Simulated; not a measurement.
Start of a relaxation of Si₅P₃:

Space group P-43m (No. 215). a = 5.250 Å, b = 5.250 Å, c = 5.250 Å, α = 90.00°, β = 90.00°, γ = 90.00°
```json
{"atom": "Si", "site": "1a", "symmetry": "-43m", "x": "0.0000", "y": "0.0000", "z": "0.0000"}
{"atom": "Si", "site": "4e", "symmetry": ".3m", "x": "0.7500", "y": "0.2500", "z": "0.7500"}
{"atom": "P", "site": "3c", "symmetry": "-42.m", "x": "0.5000", "y": "0.5000", "z": "0.0000"}
```

These are results of DFT PBE, scalar-relativistic, plane waves, PAW, not measurements. Cutoff 420 eV, Gaussian smearing, Γ-centred meshes. Cell and atoms relax first on a coarse mesh, the cell is then made exact in the group found at 0.06 to 0.08 Å, and last on a converged mesh; the steps can't lower the symmetry of their start. No spin polarisation.

A guess keeps its type if space group and coordination stay and the shape of the cell changes little (axis ratios within about 15 %, angles within 6°); the volume may change.

Problem. Does this structure survive the relaxation?

Solution. It keeps its type. The symmetry stays P-43m (No. 215). The volume per atom grows by 6.2 %, from 18.1 to 19.2 Å³. The shortest distance goes from 2.27 Å (Si–P and Si–Si) to 2.31 Å (Si–P). Counting neighbours within 15 % of an atom's shortest distance, the start has P 4, Si 4 and the end P 4, Si 4.

Energies over the elements count from the elements' standard structures at the same level, with no fitted energy shifts. The references include black phosphorus.

Problem. At what energy does it end?

Solution. +0.14 eV/atom. It can't be a ground state, since the elements alone are lower.

The last run used a 6×6×6 mesh for its 8-atom cell and Gaussian smearing of 0.10 eV. An odd number of electrons in the primitive cell allows no gap without spin; a larger cell or a magnetic state could open one. The cell is a metal run without spin; a magnetic state may lie lower. The reference form of P is held partly by dispersion forces, which this level lacks. Symmetry constrained the relaxation, so the result can be a saddle point. Another cell of the same search, in P-3m1, lies 219 meV/atom lower, so this cell isn't the stable form at this level.

Cost: 3 of the runs behind this (PBE cell relaxation; inputs of 8 to 16 atoms) needed 15 s to 6.4 min of wall time each, on one thread of Intel Xeon at 2.5 GHz (Skylake/Cascade Lake). Launch command: `dft run input.yaml --threads 1 --pin off --max-ram 2560MiB --backend cpu --events-out ev --progress --plain --runs-dir out`. The hosts were shared with other jobs. The program was a development build.
